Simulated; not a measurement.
## Structures of Be$_{3}$P: which is lowest?

Plane-wave DFT with scalar-relativistic PAW potentials, cutoff 420 eV, Γ-centred meshes chosen by cell and gap, Gaussian smearing with energies taken to zero width. Every cell was relaxed (cell and atoms) in a run of its own, within the symmetry of its start. Functional: PBE.

Relaxed structures (starts from databases or built by putting these elements on another compound's sites):
A. Pm-3n, 8 atoms in the computed cell, a = 4.250 Å; sites (symmetry × multiplicity) Be -4m.2 × 6, P m-3. × 2; start: built
B. C2/c, 8 atoms in the computed cell, a = 7.593 Å, b = 5.124 Å, c = 4.425 Å, β = 112.5°; sites (symmetry × multiplicity) Be 1 × 8 + 2 × 4, P 2 × 4; start: built
C. R-3c, 8 atoms in the computed cell, a = 4.992 Å, c = 13.107 Å; sites (symmetry × multiplicity) Be .2 × 18, P -3. × 6; start: built
D. P-1, 8 atoms in the computed cell, a = 3.989 Å, b = 4.868 Å, c = 5.320 Å, α = 113.2°, β = 106.1°, γ = 96.4°; sites (symmetry × multiplicity) Be 1 × 2 + 1 × 2 + 1 × 2, P 1 × 2; start: built

Rank them by energy. Could pressure change the order?

```csv
structure,group,E − E(lowest) (meV/atom),V (Å³/atom),gap on mesh (eV)
D,P-1,0.0,11.04,0.00
B,C2/c,154,9.94,0.00
A,Pm-3n,316,9.60,0.00
C,R-3c,332,11.79,0.00
```

D is lowest, 154 meV/atom under B. B is denser by 1.10 Å³/atom, so pressure favours it: ΔE/ΔV, with ΔE in eV and 1 eV/Å³ = 160.2 GPa, gives about 22 GPa for equal enthalpy if both cells were rigid; at such pressures compression changes ΔV much, so this is a scale only. Other structures may lie lower than all of these, and vibrations aren't counted.

Cost: 4 timed runs behind this (PBE cell relaxation; inputs of 8 atoms) took 17 s to 4.5 min of wall time each, on one thread of Arm Neoverse V2 or Intel Xeon 6975P-C (Granite Rapids). Launch command: `dft run input.yaml --threads 1 --pin off --max-ram 2560MiB --backend cpu --events-out ev --progress --plain --runs-dir out`. The hosts were shared, so the times are rough. The program was a development build.
